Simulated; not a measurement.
Level of theory: DFT PBE, scalar-relativistic, plane waves, PAW. All cells share a 420 eV cutoff and Γ-centred k meshes spaced about 0.3 Å⁻¹ or finer (0.25 for metals, 2π included). No spin polarisation in the final relaxations.

Temperature and zero-point effects are left out. All come from trial cells, and lower structures may exist.

**Question.** These unrelaxed guesses for TaIn₄ are each relaxed within their symmetry. Order them by the energy at which they end, lowest first.
A.

```
CELL_PARAMETERS angstrom
5.29556 0.00000 0.00000
0.00000 5.29556 0.00000
0.00000 0.00000 4.16641
ATOMIC_POSITIONS crystal
Ta 0.00000 0.00000 0.50000
In 0.71763 0.00000 0.00000
In 0.28237 0.00000 0.00000
In 0.00000 0.71763 0.00000
In 0.00000 0.28237 0.00000
```

B.

```
CELL_PARAMETERS angstrom
6.06769 0.00000 0.00000
0.00000 6.06769 0.00000
0.00000 0.00000 6.36442
ATOMIC_POSITIONS crystal
Ta 0.00000 0.00000 0.25000
Ta 0.00000 0.00000 0.75000
In 0.32344 0.86145 0.50000
In 0.13855 0.67656 0.00000
In 0.86145 0.32344 0.00000
In 0.32344 0.13855 0.00000
In 0.86145 0.67656 0.50000
In 0.67656 0.13855 0.50000
In 0.13855 0.32344 0.50000
In 0.67656 0.86145 0.00000
```

C.

```
CELL_PARAMETERS angstrom
-3.04500 3.04500 3.04500
3.04500 -3.04500 3.04500
3.04500 3.04500 -3.04500
ATOMIC_POSITIONS crystal
Ta 0.00000 0.00000 0.00000
In 0.00000 0.50000 0.00000
In 0.50000 0.00000 0.00000
In 0.00000 0.00000 0.50000
In 0.50000 0.50000 0.50000
```

D.

```
CELL_PARAMETERS angstrom
3.20000 0.00000 0.00000
0.00000 3.20000 0.00000
0.00000 0.00000 22.30000
ATOMIC_POSITIONS crystal
Ta 0.00000 0.50000 0.96400
Ta 0.50000 0.00000 0.03600
In 0.00000 0.50000 0.55300
In 0.50000 0.00000 0.44700
In 0.00000 0.50000 0.12800
In 0.50000 0.00000 0.87200
In 0.00000 0.50000 0.76600
In 0.50000 0.00000 0.66000
In 0.50000 0.00000 0.23400
In 0.00000 0.50000 0.34000
```

**Answer.** D (ends in P4/nmm, 0 meV/atom), C (ends in Im-3m, 57 meV/atom), B (ends in P4/mcc, 158 meV/atom), A (ends in P4/mmm, 176 meV/atom). Even the lowest end lies +0.10 eV/atom against the elements.

Spin–orbit coupling, which can matter for Ta, is left out. Cells relaxed within their symmetry can be saddle points. Some types were kept out of the candidates beforehand, so the set may lack a known form.

Cost: 8 of the runs behind this (PBE cell relaxation; inputs of 5 to 10 atoms) took 12 s to 11 min of wall time each (median 66 s), on one thread of Arm Neoverse V2. Launch command: `dft run input.yaml --threads 1 --pin off --max-ram 2560MiB --backend cpu --events-out ev --progress --plain --runs-dir out`. The hosts were shared, and the program was a development build.
